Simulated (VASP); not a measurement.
Runs of VASP 6.6.1 on CuTe. Symmetry: F-43m, No. 216, cubic system. The conventional cell has a = 6.337 Å, b = 6.337 Å, c = 6.337 Å, α = 90.00°, β = 90.00°, γ = 90.00°. Around Cu (site symmetry -43m) lie 4 Te at 2.74 Å. Te (site symmetry -43m) is surrounded by 4 Cu at 2.74 Å. The cell comes from a database or a generator and needn't be the stable form of this composition.

```csv
level,spin,U,gap on the mesh (eV),pressure (GPa),moment (μB)
r2SCAN+U,"non-collinear, random start",Cu d U = 7 eV,none,-7.5,0.01
PBEsol+U,off,Cu d U = 3 eV,none,(a),-
r2SCAN+U,"collinear, zero start",Cu d U = 7 eV,none,-7.5,0.00
PBEsol+U,"collinear, ferromagnetic start",Cu d U = 6 eV,none,-8.7,0.00
r2SCAN,"collinear, ferromagnetic start",-,none,-8.5,0.00
r2SCAN+U,"collinear, random start",Cu d U = 7 eV,none,-7.5,0.00
PBEsol+U,"collinear, random start",Cu d U = 6 eV,none,-8.7,0.00
```

Alike in all rows: task single point; potentials or basis VASP PAW PBE potentials, release 64 (Cu, Te); cell as given; k mesh 5 × 5 × 5; cutoff (eV) 520; smearing gaussian 0.05 eV.

Estimate the missing entries.

(a) -9.0.

Caveats: the PAW data sets were made with another functional, which shifts forces and pressure a little; the U is typed as a test and isn't derived for this compound (some runs); U without spin polarisation on a metal has little footing (some runs).

A k mesh can miss the band edges, and the runs leave out spin-orbit coupling on Te.

A gap of «none» marks a metal or a gap under the smearing width.

Not every run made on this cell is shown here.

Wall-clock times with 2 atoms in the input: PBEsol+U single point (3 runs), 17 to 23 s each; r2SCAN+U single point (3 runs), 83 s to 50 min each; r2SCAN single point, 1.8 min. They ran on one MPI rank of Intel Xeon Platinum 8488C (Sapphire Rapids). Launch command of the longest: `mpirun -np 1 vasp_ncl > vasp.out`. Each time covers all that its run computed. The hosts were shared with other jobs.
